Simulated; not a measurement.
Input and output of a single-point calculation on AlB2Sb3, ordered on the zincblende lattice (Imm2) with 6 atoms a cell (PBE0). The cell was relaxed beforehand with r2SCAN.

The input:
```yaml
crystal:
  lattice:
    - [-1.9471038563, 5.9045060167, 2.8124632736]
    - [1.9471038563, -5.9045060167, 2.8124632736]
    - [1.9471038563, 5.9045060167, -2.8124632736]
  atoms:
    - { symbol: B, position: [0.6734253063, 1.0019147454, 0.6715105608] }
    - { symbol: Sb, position: [0.4570645072, 0.273491179, 0.1835733282] }
    - { symbol: B, position: [0.3304041846, 0.0019147454, 0.3284894392] }
    - { symbol: Sb, position: [0.0899178508, 0.273491179, 0.8164266718] }
    - { symbol: Al, position: [0.0016182706, 0.0016182706, 0.0] }
    - { symbol: Sb, position: [0.6975698805, 0.1975698805, 0.5] }
kpoints:
  mp_grid: { grid: [4, 4, 4] }
  band_path:
    path:
      - [0.0, 0.0, 0.0]
      - [0.5, -0.5, 0.5]
      - [0.2771863625, -0.2771863625, 0.7228136375]
      - [-0.2771863625, 0.2771863625, 0.2771863625]
      - [0.306721354, 0.306721354, -0.306721354]
      - [0.693278646, -0.306721354, 0.306721354]
      - [0.0, 0.5, 0.0]
      - [0.25, 0.25, 0.25]
      - [0.5, 0.0, 0.0]
      - [0.40625, 0.40625, -0.40625]
      - [0.5386557292, -0.4613442708, 0.4613442708]
    npoints: 1
hamiltonian:
  xc: pbe0
scf:
  occupations: { method: fixed }
  n_extra_bands: 5
output:
  forces: true
  stress: true
  eigenvalues: true
  write_density: true
  write_potential: true
  elf: true
  volumetric_format: npy
```

Run as `dft run input.yaml --threads 4 --pin off --max-ram 6451MiB --backend cpu --events-out ev --progress --plain --runs-dir out`. Wall time 5.9 min on 4 threads of Intel(R) Xeon(R) Processor @ 2.50GHz (Skylake/Cascade Lake), with other jobs on the host, load about 0.9 per core; peak host memory 2.6 GiB.

Main lines of the log:
```
scf.n_extra_bands = 5 over 27 filled bands (N_el = 54.0): the run solves 32 bands
Functional definition: PBE0
Crystal: 6 atoms, lattice volume = 129.336 Å³
Basis set: ecut = 420 eV, 2561 PW (Γ), FFT grids on a1+a2, a2, a2+a3
Symmetry: 4 space group operations
Space group: Imm2 (ITA 44)
k-points: 18 of 64 (time reversal used)
[warm-up without exact exchange]
SCF iter   1: HF=-20300.843586 eV  Δρ=2.57e-3  dr2=1.33e-2
SCF iter   2: HF=-20300.843201 eV  Δρ=1.14e-3  dr2=1.92e-3
SCF iter   3: HF=-20300.843296 eV  Δρ=4.94e-4  dr2=3.58e-4
SCF iter   4: HF=-20300.843418 eV  Δρ=1.10e-4  dr2=2.83e-5
SCF iter   5: HF=-20300.843419 eV  Δρ=4.92e-5  dr2=4.05e-6
SCF 1 stopped early in 5 iterations: F = -20300.843418 eV  dr2 = 4.05e-6
[exact exchange on]
SCF iter   1: HF=-20312.398103 eV  Δρ=4.66e-3  dr2=1.98e-2
SCF iter   2: HF=-20312.392427 eV  Δρ=1.85e-3  dr2=4.83e-3
SCF iter   3: HF=-20312.411092 eV  Δρ=1.37e-3  dr2=1.42e-3
SCF iter   4: HF=-20312.410745 eV  Δρ=3.32e-4  dr2=1.68e-4
SCF iter   5: HF=-20312.411444 eV  Δρ=1.83e-4  dr2=7.50e-5
SCF iter   6: HF=-20312.411426 eV  Δρ=5.14e-5  dr2=1.29e-5
SCF iter   7: HF=-20312.411423 eV  Δρ=1.33e-5  dr2=4.84e-6
SCF 2 stopped early in 7 iterations: F = -20312.411423 eV  dr2 = 4.84e-6
hybrid outer 1: dexx = +2.337e-2 eV, tail = 9.67e-5 eV
SCF iter   1: HF=-20312.411367 eV  Δρ=3.99e-5  dr2=3.91e-6
SCF iter   2: HF=-20312.411367 eV  Δρ=1.57e-5  dr2=6.37e-7
SCF iter   3: HF=-20312.411370 eV  Δρ=8.06e-6  dr2=1.35e-7
SCF iter   4: HF=-20312.411370 eV  Δρ=3.62e-6  dr2=3.95e-8
SCF iter   5: HF=-20312.411370 eV  Δρ=1.43e-6  dr2=4.62e-9
SCF iter   6: HF=-20312.411370 eV  Δρ=4.12e-7  dr2=2.11e-9
SCF iter   7: HF=-20312.411370 eV  Δρ=6.69e-7  dr2=1.20e-9
SCF iter   8: HF=-20312.411370 eV  Δρ=3.76e-7  dr2=3.08e-10
SCF 3 converged in 8 iterations: F = -20312.411370 eV  dr2 = 3.08e-10
hybrid outer 2: dexx = +3.914e-6 eV, tail = 3.01e-8 eV, Δε = 2.78e-3 eV, ΔF = 6.16e-3 eV/Å
NSCF: frozen V_eff on 11 k-points
hybrid SCF converged: 2 outer / 15 inner (+5 warm-up)
Free energy (F): -20312.411370 eV
Fermi energy:    8.621986 eV
--- Per-component energies (eV) ---
  E_band       = -639.478498
  E_kinetic    = 734.909470
  E_local      = -5285.215754
  E_nonlocal   = 1125.571109
  E_hartree    = 2403.915964
  E_xc         = -398.624206
  E_vxc        = -303.160779
  E_exx        = -157.979296
  E_paw        = -14332.220285
  E_vpaw       = -1403.454718
  E_ewald      = -4402.817320
  E_core_change = 0.048959
--- Forces (eV/Å), atoms counted from 1 ---
  atom   1  B       0.00000    -0.00079    -0.02016
  atom   2  Sb      0.00000      0.04576      0.05525
  atom   3  B       0.00000      0.00079    -0.02016
  atom   4  Sb      0.00000    -0.04576      0.05525
  atom   5  Al      0.00000      0.00000    -0.01431
  atom   6  Sb      0.00000      0.00000    -0.05590
--- Stress (GPa, compression-positive) ---
       -0.498869       0.000000       0.000000
        0.000000      -1.287712       0.000000
        0.000000       0.000000      -1.386909
  P = ⅓ Tr σ = -1.0578 GPa (-10.578 kbar)
--- Band table (eV; the first three rows and the last of 18) ---
  k-point 0: bands = […, 2.9624, 4.9886, 6.0591, 8.1285, 8.1630, 8.6220, 10.8130, 10.9413, 12.0025, 12.2584, …]
  k-point 1: bands = […, 3.5318, 3.7393, 4.5036, 5.4692, 6.3642, 7.2835, 11.6648, 12.2403, 12.4033, 12.8935, …]
  k-point 2: bands = […, 3.7019, 3.8906, 4.5464, 4.8371, 5.6357, 5.7144, 10.1557, 10.3258, 12.2465, 12.5891, …]
  k-point 17: bands = […, 4.5378, 4.5474, 5.0092, 6.1276, 7.0142, 8.3197, 10.1089, 10.4313, 11.8208, 12.4640, …]
```

The rows of the band table are 0: (0, 0, 0) = Γ, 1: (0, 0, 1/4), 2: (0, 0, -1/2) = T, 17: (-1/2, -1/2, -1/2) = X.

The file bands.tsv (bands near the Fermi energy, numbered from 0, rounded):
```tsv
# k_distance	band_22	band_23	band_24	band_25	band_26	band_27	band_28	band_29	band_30
# fermi_ev = 8.621986
# [0, 0, 0] at k_distance = 0.000000
# [0.5, -0.5, 0.5] at k_distance = 0.532067
# [0.2771863625, -0.2771863625, 0.7228136375] at k_distance = 1.251073
# [-0.2771863625, 0.2771863625, 0.2771863625] at k_distance = 1.811323
# [0.306721354, 0.306721354, -0.306721354] at k_distance = 2.938092
# [0.693278646, -0.306721354, 0.306721354] at k_distance = 3.527435
# [0, 0.5, 0] at k_distance = 4.502101
# [0.25, 0.25, 0.25] at k_distance = 4.768134
# [0.5, 0, 0] at k_distance = 5.574869
# [0.40625, 0.40625, -0.40625] at k_distance = 6.013759
# [0.5386557292, -0.4613442708, 0.4613442708] at k_distance = 6.992280
# levels_relative_to = fermi_ev
0.000	-3.633	-2.563	-0.493	-0.459	0.000	2.191	2.319	3.381	3.636
0.532	-4.075	-3.613	-2.494	-1.608	-0.302	1.487	1.809	3.199	3.842
1.251	-4.360	-3.958	-3.642	-3.265	-2.310	1.587	2.100	2.474	2.632
1.811	-4.360	-3.958	-3.642	-3.265	-2.310	1.587	2.100	2.474	2.632
2.938	-3.259	-2.400	-1.860	-1.667	-0.711	1.494	1.933	2.982	3.447
3.527	-3.259	-2.400	-1.860	-1.667	-0.711	1.494	1.933	2.982	3.447
4.502	-5.139	-3.811	-3.650	-2.031	-1.840	2.042	3.790	4.148	4.220
4.768	-4.832	-3.582	-3.381	-2.479	-2.402	2.990	3.187	3.922	4.466
5.575	-3.127	-2.781	-2.677	-1.780	-0.852	1.875	2.563	3.473	3.985
6.014	-3.786	-2.509	-1.967	-1.831	-0.413	1.432	2.207	2.248	3.989
6.992	-4.005	-3.299	-2.379	-1.648	-0.321	1.462	1.895	2.910	4.063
```
In order the rows are Γ, X, F₀, Σ₀, Λ₀, G₀, R, W, S, G₀–X (0.51), G₀–X (0.80).

Planar averages along the third cell vector, from rho_z.tsv and v_z.tsv (valence density with its augmentation; electrostatic potential energy of an electron, of which only differences have a meaning):

| z (Å) | ρ (e/Å³) | v_es (eV) |
| --- | --- | --- |
| 0.00 | 0.242 | 5.09 |
| 0.25 | 0.263 | 5.14 |
| 0.51 | 0.325 | 5.23 |
| 0.76 | 0.419 | 5.30 |
| 1.26 | 0.551 | 5.11 |
| 1.52 | 0.521 | 4.80 |
| 1.77 | 0.442 | 4.41 |
| 2.02 | 0.364 | 4.07 |
| 2.27 | 0.325 | 3.99 |
| 2.53 | 0.341 | 4.25 |
| 2.78 | 0.406 | 4.79 |
| 3.03 | 0.493 | 5.42 |
| 3.54 | 0.555 | 5.88 |
| 3.79 | 0.493 | 5.42 |
| 4.04 | 0.406 | 4.79 |
| 4.30 | 0.341 | 4.25 |
| 4.55 | 0.325 | 3.99 |
| 4.80 | 0.364 | 4.07 |
| 5.05 | 0.442 | 4.41 |
| 5.31 | 0.521 | 4.80 |
| 5.81 | 0.510 | 5.27 |
| 6.07 | 0.419 | 5.30 |
| 6.32 | 0.325 | 5.23 |
| 6.57 | 0.263 | 5.14 |

The PBE0 gap is indirect, 1.43 eV (Γ to G₀–X (0.51 of the way from G₀)), below the direct gap of 1.78 eV at G₀–X (0.80 of the way from G₀). The gap is the least over the mesh and the extra points. The mean pressure at these positions is -1.1 GPa, compression counted positive. (The program warns that its thresholds are loose for a hybrid's stress.) The largest force is 0.07 eV/Å.

Values at 0 K without nuclear motion; spin polarisation is off, and the phase may be a hypothetical one.

Spin-orbit coupling is left out, which matters wherever the heavy atoms make up the band edges.
